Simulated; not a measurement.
Structure: RbH built on the CsCl prototype, at its r2SCAN minimum. Rb is surrounded by 8 H at 3.09 Å; H is surrounded by 8 Rb at 3.09 Å.

Space group Pm-3m (No. 221). a = 3.568 Å, b = 3.568 Å, c = 3.568 Å, α = 90.00°, β = 90.00°, γ = 90.00°
```csv
atom,site,symmetry,x,y,z
Rb,1a,m-3m,0.0000,0.0000,0.0000
H,1b,m-3m,0.5000,0.5000,0.5000
```

3 runs of the program on this cell differ in the functional (and in the settings that go with it). Levels are in eV from each run's valence top; v1 is the last filled band, c1 the first empty one.

Run A, mean stress +0.3 GPa (compression positive):

| point | v2 | v1 | c1 | c2 |
| --- | --- | --- | --- | --- |
| Γ | -11.45 | -3.04 | 5.51 | 5.51 |
| X | -11.34 | -0.98 | 3.32 | 6.50 |
| M | -11.24 | -1.47 | 6.17 | 7.45 |
| R | -12.17 | 0.00 | 4.35 | 4.35 |

Run B, mean stress 0.0 GPa (compression positive):

| point | v2 | v1 | c1 | c2 |
| --- | --- | --- | --- | --- |
| Γ | -11.07 | -2.74 | 4.93 | 4.93 |
| X | -10.97 | -0.87 | 2.94 | 5.88 |
| M | -10.88 | -1.35 | 5.68 | 7.01 |
| R | -11.75 | 0.00 | 3.87 | 3.87 |

Run C, mean stress +0.3 GPa (compression positive):

| point | v2 | v1 | c1 | c2 |
| --- | --- | --- | --- | --- |
| Γ | -11.49 | -3.13 | 6.23 | 6.23 |
| X | -11.39 | -1.02 | 4.01 | 7.24 |
| M | -11.29 | -1.53 | 6.90 | 8.16 |
| R | -12.22 | 0.00 | 5.05 | 5.05 |

Problem. Match the runs to r2SCAN, HSE06, PBE0.

Solution. A is HSE06, B is r2SCAN, C is PBE0. In order of the gap: r2SCAN 2.94, HSE06 3.32, PBE0 4.01 eV. The stress vanishes for r2SCAN, which relaxed the cell.

All values are calculated for a non-magnetic cell, which may be hypothetical.

The program warns that its thresholds are loose for a hybrid's stress.

The meshes of the hybrids are coarse, so their gaps aren't converged to the digits shown.

Wall time of the runs with 2 atoms in the input: PBE band structure, 1.4 s; r2SCAN single point, 3.1 s; PBE relaxation, 5.8 s; r2SCAN relaxation, 6.1 s; PBE0 single point, 33 s; HSE06 single point, 33 s. They ran on 2 threads (processor not recorded). This isn't a like-for-like benchmark. The program was a development build.
